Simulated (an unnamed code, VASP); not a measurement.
CsBr in VASP and in the unnamed code

File INCAR:

```
SYSTEM = CsBr
  ALGO = Normal
  EDIFF = 1E-6
  ENCUT = 520
  GGA = PE
  ISIF = 2
  ISMEAR = -1
  LASPH = .TRUE.
  LCHARG = .FALSE.
  LREAL = .FALSE.
  LWAVE = .FALSE.
  NBANDS = 15
  NELM = 100
  PREC = Accurate
  SIGMA = 0.1
```

The input KPOINTS:

```
k-points
0
G
  5 5 5
  0 0 0
```

Contents of POSCAR:

```
CsBr
1.0
    0.0000000000      3.3131840000      3.3131840000
    3.3131840000      0.0000000000      3.3131840000
    3.3131840000      3.3131840000      0.0000000000
Cs Br
1 1
Direct
    0.0000000000      0.0000000000      0.0000000000
    0.5000000000      0.5000000000      0.5000000000
```

Input for the unnamed code:

```yaml
crystal:
  lattice:
    - [0.0, 3.313184, 3.313184]
    - [3.313184, 0.0, 3.313184]
    - [3.313184, 3.313184, 0.0]
  atoms:
    - { symbol: Cs, position: [0.0, 0.0, 0.0] }
    - { symbol: Br, position: [0.5, 0.5, 0.5] }
  symmetry: { tolerance: 0.0003 }
kpoints:
  mp_grid: { grid: [5, 5, 5], shift: [0, 0, 0] }
magnetization:
  spin_polarized: false
scf:
  occupations: { method: fermi_dirac }
hamiltonian:
  pseudopotentials: { kind: paw }
  xc: pbe
basis:
  ecutwfc: 420
output:
  forces: true
  stress: true
  eigenvalues: true
```

The cell was built by a generator and needn't be a form met in nature.

Alike in both runs: task single point; functional PBE; k mesh 5 × 5 × 5; no spin polarisation.

```csv
,VASP,unnamed code
version,VASP 6.6.1,unnamed code
potentials or method,"VASP PAW PBE potentials, release 64 (Cs_sv, Br)",PAW plane waves
plane-wave cutoff (eV),520,420
occupations,"fermi-dirac, width 0.1 eV",fermi-dirac
valence electrons in the cell,16,16
```

```csv
,VASP,unnamed code,unnamed code less VASP
gap on the k mesh at the Fermi level (eV),4.57,4.57,+0.007
pressure (GPa),8.0,7.9,-0.12
```

Caveats: spin-orbit coupling is left out, which moves the levels of the heavy elements; an odd mesh through Γ misses points on the zone boundary, where band edges often lie.

How long it took:

- unnamed code: 0.96 s of wall time on 1 thread of an Arm Neoverse V1, started by `dft run input.yaml --threads 1 --pin off --max-ram 2560MiB --backend cpu --events-out ev --progress --plain --runs-dir out`.

Each run was timed once on a host shared with other jobs, which can slow it. A time includes anything else that the run computed. The unnamed code was a development build.
